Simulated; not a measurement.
## NbN under strain: ⁹³Nb nuclear quadrupole resonance

Cell: a COD entry, relaxed with PBE at fixed cell and then changed (z compressed by 3 %, ions relaxed).

```xyz
2
Lattice="0.0000 2.1945 2.1287 2.1945 0.0000 2.1287 2.1945 2.1945 0.0000" Properties=species:S:1:pos:R:3 pbc="T T T"
Nb    2.1945    2.1945    2.1287
N     0.0000    0.0000    0.0000
```

Atom numbers follow the list; atoms alike are taken as one site, whose name carries the number of the first.

All values are calculated (DFT, PBE, plane waves and PAW, scalar-relativistic, collinear spin, 420 eV cutoff, Γ-centred 18×18×18 k-points, Fermi–Dirac smearing 0.05 eV), not measured. Start moments as typed (μB): 2 on each Nb, none on the rest.

⁹³Nb: I = 9/2, Q = -320.0 mb (year-2017 value). Static lattice, zero field.

(1) At which frequencies do the ⁹³Nb NQR lines lie?

Answers

(1) For I = 9/2 and η = 0 the lines are |C_Q|/24 times 1, 2, 3 and 4; η shifts the lowest up most.

```
site  atoms  V_zz (10²¹ V/m²)  C_Q (MHz)     η  line frequencies (MHz)
  Nb      1             -5.90       45.7  0.00  1.90, 3.80, 5.71, 7.61
```

An axis of threefold or higher order runs through Nb, so V_zz lies along it and η is zero.

The run finds no gap above 0.1 eV (a metal, or nearly one), so the gradients can move by 10 % or more with the k-mesh. Without spin–orbit coupling (the program notes it for Nb) the gradients can shift by some per cent, and by up to a factor of two, as the program warns. At this changed cell the PBE pressure is 19 GPa. The start moments die out, and the run ends without spin.

The relaxation (1 step) took 23 s of wall time (23 s of CPU time) and 0.62 GiB at its peak, on 1 thread of Intel Xeon Platinum 8488C (Sapphire Rapids) (x86_64; 16 cores open to the job, memory cap 3.0 GiB, no GPU), a shared host with a load of 0.4 a core.
